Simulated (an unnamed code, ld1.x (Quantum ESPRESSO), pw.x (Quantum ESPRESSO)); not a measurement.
**iodine (I): does the PAW potential hold in the solid?**

ld1.x (Quantum ESPRESSO) 7.5 input, shortened:

```
&input
   title='I', zed=53., rel=1, dft='PBE', iswitch=3,
   config='[Kr] 4d10 5s2 5p5'
 /
 &inputp
   pseudotype=3, lpaw=.true., tm=.true., lloc=-1, rcloc=1.10,
   nlcc=.true., new_core_ps=.true.,
   which_augfun='GAUSS', rmatch_augfun=0.90
 /
6
4S  1  0   2.00   0.00  1.00  1.20  0.0
5S  2  0   2.00   0.00  1.00  1.20  0.0
4P  2  1   6.00   0.00  1.10  1.45  0.0
5P  3  1   5.00   0.00  1.10  1.45  0.0
4D  3  2  10.00   0.00  1.20  1.65  0.0
4D  3  2   0.00  -2.60  1.20  1.65  0.0
 &test
   configts(1)='4s2 4p6 4d10 5s2 5p5'
 /
```

Crystal test: diamond I in pw.x 7.5, no spin, 8³ k-points, Fermi–Dirac smearing 0.01 Ry, cutoffs 100/800 Ry. The lattice is a test structure that the element need not adopt, and mesh and smearing are coarse.

pw.x input:

```
&control
  calculation='scf', prefix='x', pseudo_dir='./', outdir='./tmp', tstress=.true., disk_io='low'
/
&system
  ibrav=0, nat=2, ntyp=1, ecutwfc=100, ecutrho=800, nbnd=36,
  occupations='smearing', smearing='fd', degauss=0.01
/
&electrons
  conv_thr=1e-09, mixing_beta=0.4, electron_maxstep=70
/
ATOMIC_SPECIES
I 1.0 I.UPF
CELL_PARAMETERS angstrom
  0.00000000 3.95282072 3.95282072
  3.95282072 0.00000000 3.95282072
  3.95282072 3.95282072 0.00000000
ATOMIC_POSITIONS crystal
I 0.0000 0.0000 0.0000
I 0.2500 0.2500 0.2500
K_POINTS automatic
8 8 8 0 0 0
```

```bash
pw.x < I.scf.in > I.scf.out
```

How does the run end?

Failed (cdiaghg: S matrix not positive definite). The atomic test gives a lowest overlap eigenvalue of -1.20 in the d channel. The ghost test of this file was not conclusive. Its overlap operator is not positive definite. Atomic configuration tests: 1 of 7 tests not solved or not reliable. The logarithmic derivative shows an extra or strongly shifted pseudo pole above the reference energy (d near -2.50 Ry). The log shows:

```
Message from routine setup:
     using ibrav=0 with symmetry is DISCOURAGED, use correct ibrav instead
     lattice parameter (alat)  =      10.5638  a.u.
     unit-cell volume          =     833.5813 (a.u.)^3
     number of electrons       =        50.00
     number of Kohn-Sham states=           36
     kinetic-energy cutoff     =     100.0000  Ry
     charge density cutoff     =     800.0000  Ry
     scf convergence threshold =      1.0E-09
     Exchange-correlation= SLA  PW   PBX  PBC
     number of k points=    29  Fermi-Dirac smearing, width (Ry)=  0.0100
     iteration #  1     ecut=   100.00 Ry     beta= 0.40
     Error in routine cdiaghg (125):
     S matrix not positive definite
```
